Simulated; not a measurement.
All numbers below come from DFT PBE, scalar-relativistic, plane waves, PAW. All cells share a 420 eV cutoff and Γ-centred k meshes spaced at most about 0.3 Å⁻¹ (about 0.25 or finer for metals, 2π included). No spin polarisation.

Each guess is relaxed in cell and atoms at zero pressure, on a coarse mesh first where it starts far from rest and then on a converged one. The steps can't lower the symmetry of the start, but it can rise. Energies are static (0 K, no zero-point motion).

Two unrelaxed guesses for Hf₂PbO₃:

A.

```
CELL_PARAMETERS angstrom
2.66313 1.53756 4.20619
-2.66313 1.53756 4.20619
0.00000 -3.07512 4.20619
ATOMIC_POSITIONS crystal
Hf 0.62587 0.62587 0.62587
Hf 0.37413 0.37413 0.37413
Pb 0.00000 0.00000 0.00000
O 0.00000 0.50000 0.00000
O 0.50000 0.00000 0.00000
O 0.00000 0.00000 0.50000
```

B.

```
CELL_PARAMETERS angstrom
5.14352 0.00000 0.00000
-2.57176 4.45442 0.00000
0.00000 0.00000 4.17859
ATOMIC_POSITIONS crystal
Hf 0.33333 0.66667 0.00000
Hf 0.66667 0.33333 0.00000
Pb 0.00000 0.00000 0.00000
O 0.50000 0.00000 0.50000
O 0.50000 0.50000 0.50000
O 0.00000 0.50000 0.50000
```

Task: Where do they end, and which end is lower?

Result: B ends lower, by 177 meV/atom. A: R-3m at 17.2 Å³/atom → R-3m at 22.3 Å³/atom; B: P6/mmm at 16.0 Å³/atom → P6/mmm at 13.9 Å³/atom. Counting O atoms around Hf and Pb (those within 1.25 times the shortest such distance or 1.15 times the sum of covalent radii; the shortest distance is added where it is long for a bond), the end of A has Hf 3, Pb 6 from 3.0 Å and the end of B has Hf 6, Pb 12 from 3.2 Å. End of A. Conventional cell: a = 5.486 Å, c = 15.366 Å. Hf has 3 O at 1.94 Å and 4 Pb at 3.48–3.68 Å; Pb is surrounded by 6 O at 3.01 Å and 8 Hf at 3.48–3.68 Å; O has 2 Hf at 1.94 Å, 4 O at 2.74 Å and 2 Pb at 3.01 Å. End of B. Conventional cell: a = 5.585 Å, c = 3.081 Å. Hf has 6 O at 2.23 Å, 5 Hf at 3.08–3.22 Å and 3 Pb at 3.22 Å; around Pb lie 2 Pb at 3.08 Å, 12 O at 3.19 Å and 6 Hf at 3.22 Å; O has 4 Hf at 2.23 Å, 4 O at 2.79 Å, 2 O at 3.08 Å and 4 Pb at 3.19 Å.

Ends held by symmetry can be saddle points. Neither end is the lowest form computed: that has space group P-3m1 (No. 164) and lies 74 meV/atom below the better end. Spin–orbit coupling, which can matter for Hf and Pb, is left out. Some structure types and database cells were kept out of the candidates from the start, so a known form may be missing.
